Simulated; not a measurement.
# GdCu2Si2 in the ThCr2Si2-type structure

Method: PBE, scalar-relativistic; collinear spin; PAW, 420 eV, Γ-centred 10×10×10 mesh, 0.05 eV Gaussian smearing. The datasets are the program's generated set soft_2.

```yaml
crystal:
  lattice:
    - [-2.00586, 2.00586, 4.98539]
    - [2.00586, -2.00586, 4.98539]
    - [2.00586, 2.00586, -4.98539]
  atoms:
    - { symbol: Gd, position: [0.00000, 0.00000, 0.00000] }
    - { symbol: Cu, position: [0.75000, 0.25000, 0.50000] }
    - { symbol: Cu, position: [0.25000, 0.75000, 0.50000] }
    - { symbol: Si, position: [0.38135, 0.38135, 0.00000] }
    - { symbol: Si, position: [0.61865, 0.61865, 0.00000] }
```

The Crystallography Open Database holds a cell of this formula and space group, from which this one stands far in volume, proportions or bonds. The database's entry of this formula in the relaxed cell's space group, I4/mmm, has axes of 3.922 × 3.922 × 9.993 Å and 15.37 Å³/atom (1988), the relaxed one 4.012 × 4.012 × 9.971 Å and 16.05.

Magnetic state: ferromagnetic, site spin moments Gd 6.96 μB.

The run above is the reference. The same cell was run again with other input settings; several of them aren't fit for production, so the rows show the settings' effect and aren't properties of the material.

```tsv
keys changed	outcome	ΔE (meV/atom)	P (GPa)	gap on the mesh (eV)	cell moment (μB)	largest force component (eV/Å)	SCF iterations	rough core-seconds	new warnings
none (reference)	converged	0.0	0.0	metal	6.97	0.000	–	–	–
hamiltonian.xc: "pbe" → "rpbe"; scf.initial_density.chi_scale: 0.0	converged	–	3.0	metal	6.97	0.084	14	50	–
basis.ecutwfc: 420 → "500 eV"; kpoints.mp_grid.shift: [0.5, 0.5, 0.5]	converged	-0.9	0.0	metal	7.00	0.001	15	90	–
scf.lower_state_search: "off"	converged	0.0	0.0	metal	6.97	0.000	22	80	–
```

ΔE is the energy with the smearing extrapolated to zero. It is left out where the change alters the Hamiltonian or the spin treatment. The varied runs start from atomic densities (corrected by the program's trained start where that serves), with the default search for lower states unless a row changes it, while the reference went on from a saved state, so a magnet may end in another state whatever the setting.

Problem. What happens with these changes: scf.occupations.method: "gaussian" → "cold"; scf.occupations.width: 0.05 → 0.15?

Solution. outcome converged, ΔE (meV/atom) 0.0, P (GPa) 0.0, gap on the mesh (eV) metal, cell moment (μB) 6.98, largest force component (eV/Å) 0.000, SCF iterations 17, rough core-seconds 60.

Problem. What happens with these changes: hamiltonian.hubbard: {"sites": [{"species": "Gd", "l": "f", "u_eff": 8.0}], "double_counting": "amf"}; scf.mixing.algorithm: "broyden"; scf.mixing.beta: 0.2; scf.mixing.ndim: 4?

Solution. outcome converged, P (GPa) 0.0, gap on the mesh (eV) metal, cell moment (μB) 6.97, largest force component (eV/Å) 0.000, SCF iterations 25, rough core-seconds 90, new warnings filled band counts differ across k points.

Around-mean-field double counting counts from each spin's mean occupation, so it hardly shifts a half-filled, fully polarised shell: those rows don't show that a U is idle.

4 further runs (cut off, refused for memory, with changed atoms or starts, or in doubt) are left out.

Of the reference: Without a U the 4f levels of Gd lie too near the Fermi level, so their share of the states there, and what hangs on it, is overstated. No spin–orbit coupling, a notable omission for heavy elements. The run wasn't fully tested for a lower electronic state. Site moments are of spin, integrated over atomic spheres.

Hardware for the timed run behind this: 4 threads of AMD EPYC (Zen 3). The host was shared with other jobs. The program was a development build.
